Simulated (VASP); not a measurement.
# Settings for GaP: ion-clamped dielectric tensor

GaP, F-43m (no. 216), 2 atoms in the cell. PBEsol, ion-clamped dielectric tensor and Born charges; PAW potentials Ga_d, P (PBE set). VASP 6.6.1.

Wanted: ion-clamped dielectric constant, mean within 1 %; Born charges within 0.02 e.

Geometry: relaxed with this functional.

POSCAR:
```
GaP
1.0
    0.0000000000      2.7185823732      2.7185823732
    2.7185823732      0.0000000000      2.7185823732
    2.7185823732      2.7185823732      0.0000000000
Ga P
1 1
Direct
    0.0000000000      0.0000000000      0.0000000000
    0.7500000000      0.7500000000      0.7500000000
```

The series start from k mesh: 8x8x8; Plane-wave cutoff (eV): 370; SCF threshold (eV): 1e-8; Method: perturbation theory (LEPSILON). Each series keeps the choices made before it, and each single choice may use up half of a tolerance.

## k mesh

| k mesh | Ion-clamped dielectric constant, mean | Born charges, largest deviation (e) | Time (s) |
|---|---|---|---|
| 4x4x4 | 20.22 | 0.833 | 19 |
| 6x6x6 | 13.36 | 0.208 | 27 |
| 8x8x8 | 11.51 | 0.058 | 37 |
| 10x10x10 | 10.91 | 0.017 | 54 |
| 12x12x12 | 10.71 | 0.005 | 76 |
| 16x16x16 (reference) | 10.61 | 0.000 | 149 |

## Plane-wave cutoff (eV)

| Plane-wave cutoff (eV) | Ion-clamped dielectric constant, mean | Born charges, largest deviation (e) | Time (s) |
|---|---|---|---|
| 230 | 10.59 | 0.020 | 121 |
| 280 | 10.6 | 0.001 | 139 |
| 330 | 10.61 | 0.002 | 143 |
| 370 | 10.61 | 0.001 | 149 |
| 460 (reference) | 10.61 | 0.000 | 345 |

## SCF threshold (eV)

| SCF threshold (eV) | Ion-clamped dielectric constant, mean | Born charges, largest deviation (e) | Time (s) |
|---|---|---|---|
| 0.0001 | 10.6 | 0.005 | 74 |
| 1e-5 | 10.6 | 0.000 | 107 |
| 1e-6 | 10.6 | 0.000 | 125 |
| 1e-7 | 10.6 | 0.000 | 132 |
| 1e-8 (reference) | 10.6 | 0.000 | 139 |

## Method

| Method | Ion-clamped dielectric constant, mean | Born charges, largest deviation (e) | SCF iterations | Time (s) |
|---|---|---|---|---|
| perturbation theory (LEPSILON) | 10.6 | 0.000 | 75 | 74 |
| LEPSILON with LPEAD | 10.58 | 0.003 | 55 | 89 |
| LEPSILON with LPEAD, IPEAD 2 | 10.54 | 0.003 | 55 | 89 |

## Question

The rows run from the loosest to the tightest (no order: method). For each series: choose the loosest value from which every tighter one stays within half of the tolerance; where there is no order, keep the first row unless others stay within half of the tolerance and take at least 30 % less time, and then take the fastest.

## Answer

- k mesh: 16x16x16, the tightest run, since the next looser one is off by more than half of the tolerance (convergence isn't shown beyond it)
- Plane-wave cutoff (eV): 280
- SCF threshold (eV): 0.0001
- Method: perturbation theory (LEPSILON)

## All choices together

| Input | Ion-clamped dielectric constant, mean | Born charges, largest deviation (e) | Time (s) |
|---|---|---|---|
| program defaults, k mesh 4x4x4 (naive) | 20.15 | 0.835 | 5.8 |
| chosen settings | 10.6 | 0.006 | 74 |
| reference settings throughout | 10.61 | 0.000 | 345 |

The chosen settings stay within the tolerance of the reference run, but the reference itself isn't shown to be converged in: k mesh.

## The input

INCAR:
```
PREC = Accurate ; ENCUT = 280
EDIFF = 1E-4 ; ISMEAR = 0
SIGMA = 0.02 ; LREAL = False
LASPH = True ; ALGO = Normal
NELM = 120 ; LWAVE = False
LCHARG = False ; GGA = PS
LEPSILON = True ; KPAR = 2
```

KPOINTS:
```
Automatic mesh
0
Gamma
  16 16 16
  0 0 0
```

Commands:
```
cat potpaw_PBE.64/Ga_d/POTCAR potpaw_PBE.64/P/POTCAR > POTCAR
mpirun -np 2 vasp_std > vasp.out
```

Limits: differences of forces, stresses or dipoles magnify SCF noise, so a threshold of 1e-7 eV is safer than a looser one that happens to pass; the cell was relaxed beforehand at a higher cutoff and on a dense mesh; whether these settings would do for relaxing it wasn't tried.

The chosen input took VASP 6.6.1 74 s on 2 cores (Intel Xeon 6975P-C (Granite Rapids)), a shared host.

## An input that fails: finite fields on a mesh without the zone centre

VASP's message: Your generating k-point grid is not commensurate with the symmetry of the lattice. This does not sit well in combination with the PEAD routines, sorry ... Suggested SOLUTIONS: ) If not already the case, use automatic k-point generation, ) and/or shift your grid to Gamma (G) (e.g. required for hexagonal, fcc, and fcc-orthorhombic lattices). ) and/or set KBLOWUP = ….

k mesh: 8 × 8 × 8 becomes 6 × 6 × 6.

Changes against the starting input:
```
- LEPSILON = True
- KPAR = 2
+ KPAR = 1
+ LCALCEPS = True
(KPOINTS)
-Gamma
-  8 8 8
+Monkhorst-Pack
+  6 6 6
```
